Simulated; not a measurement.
All numbers below come from an electronic-structure code, DFT PBE, scalar-relativistic, plane waves, PAW. All cells share a 420 eV cutoff and Γ-centred k meshes spaced at most about 0.3 Å⁻¹ (about 0.25 or finer for metals, 2π included). No spin polarisation.

Each guess is relaxed in cell and atoms at zero pressure, on a coarse mesh first where it starts far from rest and then on a converged one. The steps can't lower the symmetry of the start, but it can rise. Energies are static (0 K, no zero-point motion).

Two unrelaxed guesses for Al₃In₂Sb₅:

A.

```cif
data_structure
_symmetry_space_group_name_H-M 'Pmm2'
_symmetry_Int_Tables_number 25
_cell_length_a 2.9072
_cell_length_b 5.5952
_cell_length_c 15.2679
_cell_angle_alpha 90.000
_cell_angle_beta 90.000
_cell_angle_gamma 90.000
_cell_volume 248.35
loop_
_atom_site_label
_atom_site_type_symbol
_atom_site_symmetry_multiplicity
_atom_site_Wyckoff_symbol
_atom_site_fract_x
_atom_site_fract_y
_atom_site_fract_z
_atom_site_occupancy
Al1 Al 1 a 0.00000 0.00000 0.00000 1
Al2 Al 1 a 0.00000 0.00000 0.20000 1
Al3 Al 1 a 0.00000 0.00000 0.80000 1
In1 In 1 a 0.00000 0.00000 0.40000 1
In2 In 1 a 0.00000 0.00000 0.60000 1
Sb1 Sb 1 b 0.00000 0.50000 0.15000 1
Sb2 Sb 1 b 0.00000 0.50000 0.35000 1
Sb3 Sb 1 b 0.00000 0.50000 0.55000 1
Sb4 Sb 1 b 0.00000 0.50000 0.75000 1
Sb5 Sb 1 b 0.00000 0.50000 0.95000 1
```

B.

```cif
data_structure
_symmetry_space_group_name_H-M 'Pmm2'
_symmetry_Int_Tables_number 25
_cell_length_a 5.5952
_cell_length_b 14.5359
_cell_length_c 3.0536
_cell_angle_alpha 90.000
_cell_angle_beta 90.000
_cell_angle_gamma 90.000
_cell_volume 248.35
loop_
_atom_site_label
_atom_site_type_symbol
_atom_site_symmetry_multiplicity
_atom_site_Wyckoff_symbol
_atom_site_fract_x
_atom_site_fract_y
_atom_site_fract_z
_atom_site_occupancy
Al1 Al 2 g 0.00000 0.20000 0.00000 1
Al2 Al 1 a 0.00000 0.00000 0.00000 1
In1 In 2 g 0.00000 0.60000 0.00000 1
Sb1 Sb 2 h 0.50000 0.60000 0.25000 1
Sb2 Sb 2 h 0.50000 0.20000 0.25000 1
Sb3 Sb 1 c 0.50000 0.00000 0.25000 1
```

Problem. Where do they end, and which end is lower?

Solution. B ends lower, by 73 meV/atom. A: Pmm2 at 24.8 Å³/atom → Pmmm at 26.4 Å³/atom; B: Pmm2 at 24.8 Å³/atom → Pmm2 at 26.9 Å³/atom. Counting Sb atoms around Al and In (those within 1.25 times the shortest such distance or 1.15 times the sum of covalent radii, 1.27 where that leaves under three; a plus sign parts nearer from farther groups), the end of A has Al 4, In 4 and the end of B has Al 2, In 2+2. The end of A and the end of B both hold Sb–Sb chains. End of A. Conventional cell: a = 2.999 Å, b = 4.931 Å, c = 17.860 Å. Al on a site of symmetry mmm has 4 Sb at 2.96 Å, 2 Al at 3.00 Å and 2 Al at 3.29 Å; In is surrounded by 2 In at 3.00 Å, 4 Sb at 3.15–3.24 Å and 1 Al at 3.69 Å; around Sb on a site of symmetry mm2 lie 4 Al at 2.96–2.97 Å, 2 Sb at 3.00 Å and 2 Sb at 3.23–3.28 Å; 3 more sites not described. End of B. Conventional cell: a = 5.655 Å, b = 15.535 Å, c = 3.067 Å. Al on a site of symmetry m has 4 Al at 2.78–3.07 Å, 2 Sb at 2.93 Å and 2 In at 3.03–3.15 Å; around In lie 2 Al at 3.03–3.15 Å, 2 In at 3.07 Å, 2 Sb at 3.09 Å and 2 Sb at 3.64 Å; Sb on a site of symmetry m is surrounded by 3 Sb at 2.97–3.07 Å, 2 In at 3.09 Å and 1 Sb at 3.35 Å; 3 more sites not described.

Ends held by symmetry can be saddle points. Even the lowest of the cells shown lies +0.09 eV/atom against the elements. Spin–orbit coupling, which can matter for Sb, is left out. Some candidate types were left out of the draw beforehand, so a known form may be missing.
